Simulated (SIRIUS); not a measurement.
Set up this calculation in SIRIUS 7.10.0, as the native input.

```
Task                                        : single point
Functional                                  : PBE
Potentials or basis                         : PseudoDojo 0.4.1 PBE standard (scalar relativistic)
Cutoff                                      : 1152 eV
Density cutoff                              : 4606 eV
k mesh                                      : 10 × 10 × 10
Occupations                                 : fermi-dirac, width 0.05 eV
Spin                                        : no spin polarisation
Libxc names                                 : ["XC_GGA_X_PBE", "XC_GGA_C_PBE"]
Energy tol                                  : 1e-08 Ha
Density tol                                 : 1e-06
Mixer                                       : anderson
Mixing beta                                 : 0.7
Max scf                                     : 100
Radial cutoff for the potentials' integrals : 6.5 bohr
```

LiTiO2:

```
Li Ti O
1.0
     1.48829    0.85926    5.40306
    -1.48829    0.85926    5.40306
     0.00000   -1.71853    5.40306
Li Ti O
1 1 2
Direct
  0.50000 0.50000 0.50000
  0.00000 0.00000 0.00000
  0.26670 0.26670 0.26670
  0.73330 0.73330 0.73330
```

The cell comes from a database or a generator and needn't be the stable form of this composition.

One way to write it, as run:

sirius.json

```json
{
  "control": {
    "processing_unit": "cpu",
    "verbosity": 2,
    "num_bands_to_print": 22,
    "print_forces": true,
    "print_stress": true
  },
  "parameters": {
    "electronic_structure_method": "pseudopotential",
    "xc_functionals": ["XC_GGA_X_PBE", "XC_GGA_C_PBE"],
    "gk_cutoff": 9.2,
    "pw_cutoff": 18.4,
    "ngridk": [10, 10, 10],
    "shiftk": [0, 0, 0],
    "smearing": "fermi_dirac",
    "smearing_width": 0.0018374661,
    "num_bands": 22,
    "num_mag_dims": 0,
    "num_dft_iter": 100,
    "energy_tol": 1e-08,
    "density_tol": 1e-06
  },
  "iterative_solver": {
    "type": "davidson",
    "min_tolerance": 1e-09,
    "tolerance_scale": [0.1, 0.25]
  },
  "mixer": {
    "type": "anderson",
    "beta": 0.7,
    "max_history": 8
  },
  "settings": {
    "tol_ne": 1e-10,
    "pseudo_grid_cutoff": 6.5
  },
  "unit_cell": {
    "lattice_vectors": [
      [2.812460777478, 1.623774989353, 10.210305864797],
      [-2.812460777478, 1.623774989353, 10.210305864797],
      [0.0, -3.247549978706, 10.210305864797]
    ],
    "atom_coordinate_units": "lattice",
    "atom_types": ["Li", "Ti", "O"],
    "atom_files": {
      "Ti": "Ti.json",
      "O": "O.json",
      "Li": "Li.json"
    },
    "atoms": {
      "Li": [
        [0.5, 0.5, 0.5]
      ],
      "Ti": [
        [0.0, 0.0, 0.0]
      ],
      "O": [
        [0.2667, 0.2667, 0.2667],
        [0.7333, 0.7333, 0.7333]
      ]
    }
  }
}
```

Potentials or basis: PseudoDojo 0.4.1 PBE standard (scalar relativistic).

Command:

```bash
$ upf_to_json Ti.upf
$ upf_to_json O.upf
$ upf_to_json Li.upf
$ OMP_NUM_THREADS=1 sirius.scf --input=sirius.json --output=out.json --task=0
```

It gave:

```
Pressure               : -0.7 GPa
Largest force          : 2.069 eV/Å
Band gap on the k mesh : none (metal or under the smearing width)
```

Caveat: an odd number of electrons without spin polarisation forces a metal; a magnetic or distorted state may lie lower; semilocal functionals often make such compounds metallic where correlation or magnetic order opens a gap, which also shifts bond lengths.

It took 10 min on 1 thread of Arm Neoverse V2 (shared host), peak memory 1.1 GiB.
